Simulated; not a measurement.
**La2O3: settings compared**

input.yaml:

```yaml
crystal:
  lattice:
    - [3.969282, 0.0, 0.0]
    - [-1.984641, 3.437502, 0.0]
    - [0.0, 0.0, 6.21234]
  atoms:
    - { symbol: La, position: [0.3333, 0.6667, 0.25] }
    - { symbol: La, position: [0.6667, 0.3333, 0.75] }
    - { symbol: O, position: [0.25, 0.25, 0.0] }
    - { symbol: O, position: [0.75, 0.0, 0.0] }
    - { symbol: O, position: [0.0, 0.75, 0.0] }
  symmetry: { tolerance: 0.0003 }
kpoints:
  mp_grid: { grid: [5, 5, 3], shift: [0, 0, 0] }
magnetization:
  spin_polarized: false
scf:
  occupations: { method: cold, width: 0.0179 }
hamiltonian:
  pseudopotentials: { kind: paw }
  xc: r2scan
basis:
  ecutwfc: 500
output:
  forces: true
  stress: true
  eigenvalues: true
```

Launch command:

```bash
dft run input.yaml --threads 1 --pin off --max-ram 2560MiB --backend cpu --events-out ev --progress --plain --runs-dir out
```

Origin of the cell: a known structure type with other elements, at an estimated volume, so it need not be a known compound.

Output of this run (shortened):

```
SCF iter   1: F=—  HF=-14230.569901 eV  Δρ=5.39e-2  dr2=5.91e0  dr2_τ=6.84e-1
SCF iter   2: F=—  HF=-14231.513834 eV  S|Δr|=    0.00e0  Δρ=9.45e-2  dr2=1.42e1  dr2_τ=9.64e-1  defer=10  recentre
SCF iter   3: F=—  HF=-14230.385655 eV  S|Δr|=    0.00e0  Δρ=1.08e-2  dr2=8.40e-2  dr2_τ=4.87e-3  defer=12
SCF iter   4: F=—  HF=-14230.391777 eV  S|Δr|=    0.00e0  Δρ=6.11e-3  dr2=8.62e-2  dr2_τ=2.36e-3  defer=9
SCF iter   5: F=—  HF=-14230.388141 eV  S|Δr|=    0.00e0  Δρ=2.87e-3  dr2=1.68e-2  dr2_τ=9.85e-5  defer=7
[… 3 lines left out …]
SCF iter   9: F=—  HF=-14230.388849 eV  S|Δr|=    0.00e0  Δρ=2.58e-4  dr2=1.01e-4  dr2_τ=4.82e-7  defer=7
SCF iter  10: F=—  HF=-14230.388896 eV  S|Δr|=    0.00e0  Δρ=7.39e-4  dr2=1.03e-3  dr2_τ=2.96e-5  defer=7  recentre
SCF iter  11: F=—  HF=-14230.388863 eV  S|Δr|=    0.00e0  Δρ=9.62e-5  dr2=1.34e-5  dr2_τ=9.98e-8  defer=7
SCF iter  12: F=—  HF=-14230.388864 eV  S|Δr|=    0.00e0  Δρ=2.63e-5  dr2=9.91e-7  dr2_τ=1.53e-8  defer=7
SCF iter  13: F=-14230.388864 eV  HF=-14230.388864 eV  S|Δr|=    0.00e0  Δρ=3.52e-6  dr2=1.69e-8  dr2_τ=3.61e-10
SCF 1 converged in 13 iterations: F = -14230.388864 eV  dr2 = 1.69e-8
SCF converged after 13 iterations
Stability not checked: this state was not tested for a lower state beside it, because cold or Methfessel-Paxton smearing, or corrected tetrahedra, fill the levels in a way that the test cannot read (fill_not_monotonic; […]
Free energy (F): -14230.388864 eV
Harris-Foulkes:  -14230.388864 eV  (|F-HF|=9.90e-9)
Internal energy: -14230.388100 eV  (E = F + TS)
E sigma→0 (E₀):  -14230.388609 eV
Entropy (-TS):   -0.000764 eV (-0.153 meV/atom)
Fermi energy:    12.295476 eV
--- Per-component energies (eV) ---
  E_band       = -45.718032
  E_kinetic    = 935.435241
  E_local      = -2590.385965  (includes V_loc(G=0)·N_el)
  E_nonlocal   = 337.072898
  E_hartree    = 1059.163789
  E_xc         = -489.546111
  E_vxc        = -645.932895  (∫ρ·V_xc dr)
  E_paw        = -11356.911451  (= ΣΔE_a)
  E_vpaw       = -237.481034  (= ΣTr[D̂ρ^β])
  E_aug_tail   = 0.002968  (compensation charges beyond the density's cutoff)
  E_vtau       = 37.237320  (kinetic-family band-sum trace: ∫τ·v_τ [+ j·A + Jᵃ·Aᵃ] dr)
  E_ewald      = -2125.260670
  E_core_change = 0.041202  (= ΣΔE_core)
  E_smearing   = -0.000764  (= −TS)
  Σ components = -14230.388864   (vs F -14230.388864, Δ=0.00e0)
--- Forces (eV/Å), atoms counted from 1 ---
  atom   1  La    -0.000000    -0.000000     0.159107
  atom   2  La    -0.000000     0.000000    -0.159107
  atom   3  O      3.897184     6.750120     0.000000
  atom   4  O     -7.794367    -0.000000    -0.000000
  atom   5  O      3.897184    -6.750120     0.000000
  max |Σ_I F_I| component: 1.85e-17 eV/Å
--- Stress (GPa, compression-positive) ---
       46.430444       0.000000       0.000000
        0.000000      46.430444       0.000000
        0.000000       0.000000      10.956737
  P = ⅓ Tr σ = 34.6059 GPa (346.059 kbar)
```

The same input was run again with these changes:

1. `basis.ecutrho_ratio` default → 8; `kpoints.mp_grid.grid` [5, 5, 3] → [6, 6, 4]
2. `scf.mixing.preconditioner` default → kerker_dos; `scf.mixing.algorithm` default → msr1; `scf.mixing.beta` default → 0.05; `scf.mixing.ndim` default → 4
3. `scf.eigensolver.kind` default → davidson; `scf.lower_state_search` default → "off"
4. `crystal.lattice` scaled; `scf.max_iter` default → 50

| run | end | SCF iterations | P (GPa) | max force component (eV/Å) | gap on mesh (eV) | moment (μB) | ΔE(σ→0) (meV/atom) |
| --- | --- | --- | --- | --- | --- | --- | --- |
| base | converged | 13 | 34.61 | 7.794 | none | – | 0 |
| 1 | converged | 12 | 34.35 | 7.726 | none | – | -9.19 |
| 2 | converged | 17 | 34.61 | 7.795 | none | – | 0.00 |
| 3 | converged | 15 | 34.61 | 7.794 | none | – | 0.00 |
| 4 | SCF not converged | 50 | – | – | – | – | – |

Energies are compared only where functional, datasets, charge and starting cell are the same.

Caveats of the base run: no spin, though holes on the anions or broken bonds may carry moments; no spin-orbit coupling, though heavy elements are present; the given cell is far from equilibrium, with atoms too close or a volume far off; the k mesh is coarse if the cell is a metal.

Time of the base run: 10 s on 1 thread of Arm Neoverse V2, on a shared host, peak memory 0.48 GiB, from the program's own first density.
